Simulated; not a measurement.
Level of theory: DFT PBE, scalar-relativistic, plane waves, PAW. Settings: cutoff 420 eV, Γ-centred meshes spaced at most about 0.3 Å⁻¹, and about 0.25 Å⁻¹ or finer for metals (2π included), Gaussian smearing. No spin polarisation.

These are static total energies at zero pressure.

**Question.** Order these relaxed structures of BeSi by energy, lowest first, with the energy over the lowest of them.
A.

Space group Fm-3m (No. 225). a = 4.694 Å, b = 4.694 Å, c = 4.694 Å, α = 90.00°, β = 90.00°, γ = 90.00°
```csv
atom,site,symmetry,x,y,z
Be,4a,m-3m,0.0000,0.0000,0.0000
Si,4b,m-3m,0.5000,0.0000,0.0000
```

B.

Space group P6/mmm (No. 191). a = 2.483 Å, b = 2.483 Å, c = 4.874 Å, α = 90.00°, β = 90.00°, γ = 120.00°
```tsv
atom	site	symmetry	x	y	z
Be	1b	6/mmm	0.0000	0.0000	0.5000
Si	1a	6/mmm	0.0000	0.0000	0.0000
```

**Answer.** A (0 meV/atom), B (112 meV/atom). Forms: A rock salt type, Fm-3m; B P6/mmm. Counting Si atoms around Be (those within 1.25 times the shortest such distance or 1.15 times the sum of covalent radii): A has Be 6; B has Be 2. B holds Si–Si nets (shortest 2.48 Å); in A the shortest Si–Si distance is 3.32 Å. Both come from invented guesses. The lowest form computed isn't among them: it has the CuPt (L1_1) type, space group R-3m (No. 166), 11.8 Å³/atom and lies 211 meV/atom below the best shown. Even the lowest of the cells shown lies +0.58 eV/atom against the elements.

Cells relaxed within their symmetry can be saddle points. Some structure types and database cells were kept out of the candidates from the start, so a known form may be missing.
